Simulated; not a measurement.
The calculation used an electronic-structure code, DFT PBE, scalar-relativistic, plane waves, PAW. Settings: cutoff 420 eV, Γ-centred meshes spaced at most about 0.3 Å⁻¹, and about 0.25 Å⁻¹ or finer for metals (2π included), Gaussian smearing. No spin polarisation in the final relaxations.

These are static total energies at zero pressure.

Compare these two cells of SiCl5, each relaxed at this level.

A.

Space group P-6m2 (No. 187). a = 6.427 Å, b = 6.427 Å, c = 4.731 Å, α = 90.00°, β = 90.00°, γ = 120.00°
```csv
atom,site,symmetry,x,y,z
Si,1a,-6m2,0.0000,0.0000,0.0000
Cl,3k,mm2,0.4699,0.5301,0.5000
Cl,1e,-6m2,0.6667,0.3333,0.0000
Cl,1b,-6m2,0.0000,0.0000,0.5000
```

B.

Space group F-43m (No. 216). a = 8.073 Å, b = 8.073 Å, c = 8.073 Å, α = 90.00°, β = 90.00°, γ = 90.00°
```json
{"atom": "Si", "site": "4a", "symmetry": "-43m", "x": "0.0000", "y": "0.0000", "z": "0.0000"}
{"atom": "Cl", "site": "16e", "symmetry": ".3m", "x": "0.6251", "y": "0.1251", "z": "0.8749"}
{"atom": "Cl", "site": "4d", "symmetry": "-43m", "x": "0.2500", "y": "0.2500", "z": "0.7500"}
```

Task: Which form is favoured at zero pressure, and by what margin per atom?

Result: A is lower, by 143 meV/atom. A has space group P-6m2 (No. 187), 28.2 Å³/atom and no gap on its mesh; B has space group F-43m (No. 216), 21.9 Å³/atom and no gap. Counting Cl atoms around Si (those within 1.25 times the shortest such distance or 1.15 times the sum of covalent radii, 1.27 where that leaves under three; the shortest distance is added where it exceeds 1.18 times the sum of covalent radii), A has Si 2 and B has Si 16 from 3.3 Å. Even the lower one lies +0.52 eV/atom against the reference forms of the elements (uncorrected), so neither is stable at this level. In A, Si is surrounded by 2 Cl at 2.37 Å and 3 Cl at 3.71 Å; Cl on a site of symmetry mm2 is surrounded by 2 Cl at 2.63 Å and 4 Cl at 3.22–3.23 Å; around Cl on a site of symmetry -6m2 lie 6 Cl at 3.22 Å and 3 Si at 3.71 Å (long against covalent radii, as for large ions); 1 more site not described. In B, Si has 16 Cl at 3.35–3.50 Å (long against covalent radii, as for large ions); Cl on a site of symmetry 3m is surrounded by 6 Cl at 2.85–2.86 Å, 3 Si at 3.35 Å and 3 Cl at 3.35 Å; around Cl on a site of symmetry -43m lie 12 Cl at 3.35 Å and 4 Si at 3.50 Å (long against covalent radii, as for large ions). Both come from invented guesses. A third cell relaxed alike, in P-62m, lies 0.88 eV/atom below the lower of the two.

No dispersion correction is applied, so the spacing and binding between layers, chains or molecules are poorly described (P-6m2), and this can change margins and order among such cells. In P-6m2, F-43m an odd number of electrons in the primitive cell allows no gap without spin; a larger cell or a magnetic state could open one. Si stands nearly free of neighbours here, and without spin polarisation the energy of such atoms comes out too high. A magnetic state wasn't ruled out in cells without spin, among them P-6m2, F-43m. Cells relaxed within their symmetry can be saddle points.

Cost: 3 of the runs behind this (PBE cell relaxation; inputs of 6 atoms) took 37 s to 2.2 min of wall time each, on one thread of Intel Xeon at 2.5 GHz (Skylake/Cascade Lake). Launch command: `dft run input.yaml --threads 1 --pin off --max-ram 2560MiB --backend cpu --events-out ev --progress --plain --runs-dir out`. The hosts were shared, and the program was a development build.
